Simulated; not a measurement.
InGaN₂ as one 4-atom ordering (P-4m2) on the zincblende lattice at its r2SCAN geometry, run at 2 levels of theory. No magnetic order. The prototype was imposed, so other structures may be more stable.

The PBE+SOC input:
```yaml
crystal:
  lattice:
    - [3.3400057024, 0.0, 0.0]
    - [0.0, 3.3400057024, 0.0]
    - [0.0, 0.0, 4.7917794271]
  atoms:
    - { symbol: Ga, position: [0.0, 0.0, 0.0] }
    - { symbol: "N", position: [0.0, 0.5, 0.2198823692] }
    - { symbol: In, position: [0.5, 0.5, 0.5] }
    - { symbol: "N", position: [0.5, 0.0, 0.7801176308] }
kpoints:
  mp_grid: { grid: [8, 8, 6] }
  band_path:
    path:
      - [0.0, 0.0, 0.0]
      - [0.0, 0.5, 0.0]
      - [0.5, 0.5, 0.0]
      - [0.0, 0.0, 0.5]
      - [0.0, 0.5, 0.5]
      - [0.5, 0.5, 0.5]
    npoints: 1
hamiltonian:
  xc: pbe
scf:
  occupations: { method: fermi_dirac, width: 0.02 }
  n_extra_bands: 10
magnetization:
  noncollinear: true
  spin_orbit: true
output:
  forces: true
  stress: true
  eigenvalues: true
```

Main results, then, where recorded, the levels near the gap in eV from the Fermi energy (columns number the bands from 0), one row a point of the path (Γ, X, M, Z, R, A):
```
Crystal: 4 atoms, lattice volume = 53.455 Å³
Symmetry: 8 space group operations + 8 with time reversal
Magnetic group: BNS 115.284 (UNI 944)
```
```
Basis set: ecut = 420 eV, 1057 PW (Γ)
k-points: 60 of 384 (time reversal used)
SCF 1 converged in 8 iterations: F = -10151.294729 eV  dr2 = 3.37e-8
Free energy (F): -10151.294729 eV
Fermi energy:    9.944568 eV
--- Forces (eV/Å), atoms counted from 1 ---
  atom   1  Ga      0.00000      0.00000      0.00000
  atom   2  N       0.00000      0.00000      0.02823
  atom   3  In      0.00000      0.00000      0.00000
  atom   4  N       0.00000      0.00000    -0.02823
--- Stress (GPa, compression-positive) ---
        4.831925       0.000000       0.000000
        0.000000       4.831925       0.000000
        0.000000       0.000000       4.775601
  P = ⅓ Tr σ = 4.8132 GPa (48.132 kbar)
```
```tsv
band_26	band_27	band_28	band_29	band_30	band_31	band_32	band_33	band_34	band_35	band_36	band_37	band_38	band_39	band_40	band_41
-2.844	-2.844	-2.775	-2.775	-0.532	-0.532	-0.175	-0.175	-0.169	-0.169	0.154	0.154	3.185	3.185	6.005	6.005
-4.861	-4.861	-3.321	-3.321	-3.073	-3.073	-1.623	-1.623	-0.798	-0.798	4.781	4.781	4.891	4.891	5.690	5.690
-5.147	-5.147	-3.069	-3.069	-2.737	-2.737	-2.677	-2.677	-2.335	-2.335	2.801	2.801	2.881	2.881	5.707	5.707
-3.326	-3.326	-2.059	-2.059	-2.019	-2.019	-1.172	-1.172	-1.107	-1.107	3.191	3.191	3.438	3.438	6.479	6.479
-6.380	-6.380	-1.618	-1.618	-1.208	-1.208	-1.114	-1.114	-0.712	-0.712	3.109	3.109	3.567	3.567	7.121	7.121
-4.528	-4.528	-3.638	-3.638	-3.491	-3.491	-3.478	-3.478	-3.430	-3.430	5.404	5.404	5.447	5.447	6.729	6.729
```

With PBE+SOC the gap is 0.32 eV and direct, at Γ.

Question: In the first input these blocks are replaced (the band path and keys that only write files left aside):
```yaml
kpoints:
  mp_grid: { grid: [6, 6, 4] }
hamiltonian:
  xc: pbe0
scf:
  occupations: { method: fixed }
  n_extra_bands: 5
```
(magnetization left out)
What comes out?

Answer:
```
Basis set: ecut = 420 eV, 1057 PW (Γ)
k-points: 30 of 144 (time reversal used)
SCF 1 stopped early in 4 iterations: F = -10149.295963 eV  dr2 = 6.54e-6
SCF 2 stopped early in 7 iterations: F = -10153.046107 eV  dr2 = 3.25e-6
hybrid outer 1: dexx = +2.379e-2 eV, tail = 5.24e-5 eV
SCF 3 converged in 6 iterations: F = -10153.045695 eV  dr2 = 1.51e-10
hybrid outer 2: dexx = +9.715e-7 eV, tail = 2.17e-8 eV, Δε = 3.22e-3 eV, ΔF = 2.93e-3 eV/Å
Free energy (F): -10153.045695 eV
Fermi energy:    8.658046 eV
--- Forces (eV/Å), atoms counted from 1 ---
  atom   1  Ga      0.00000      0.00000      0.00000
  atom   2  N       0.00000      0.00000      0.15713
  atom   3  In      0.00000      0.00000      0.00000
  atom   4  N       0.00000      0.00000    -0.15713
--- Stress (GPa, compression-positive) ---
       -0.874562       0.000000       0.000000
        0.000000      -0.874562       0.000000
        0.000000       0.000000      -1.292914
  P = ⅓ Tr σ = -1.0140 GPa (-10.140 kbar)
```
```tsv
band_13	band_14	band_15	band_16	band_17	band_18	band_19	band_20
-2.887	-2.887	-0.348	0.000	0.000	2.012	5.093	8.354
-5.097	-3.416	-3.159	-1.582	-0.723	7.120	7.194	7.889
-5.445	-3.162	-2.753	-2.753	-2.393	4.725	4.725	8.055
-3.373	-2.043	-2.043	-1.088	-1.088	5.290	5.521	8.830
-6.757	-1.572	-1.129	-1.030	-0.630	5.221	5.766	9.596
-4.705	-3.729	-3.625	-3.625	-3.604	7.538	7.538	9.326
```
The PBE0 gap is direct at Γ: 2.01 eV. The mean pressure at these positions is -1.0 GPa, compression counted positive. The stress of a hybrid is loosely converged here.

Small level splittings and stresses of the hybrids carry the error of their coarser meshes.

Totals of different functionals, or with and without spin-orbit coupling, can't be compared.

Only the levels marked +SOC include spin-orbit coupling.

The meshes of the hybrids are coarse, so their gaps aren't converged to the digits shown.

Time and hardware: 5 timed runs behind this (inputs of 4 atoms) took 5.8 to 88 s of wall time each (median 29 s), on 2 threads (processor not recorded). Among them: PBE band structure, 5.8 s; PBE relaxation, 29 s; r2SCAN relaxation, 33 s; PBE0 single point, 88 s. Launch command: `dft run input.yaml --threads 2 --pin off --max-ram 2211MiB --backend cpu --events-out ev --progress --plain --runs-dir out`. Each time covers all that its run computed. The program was a development build.
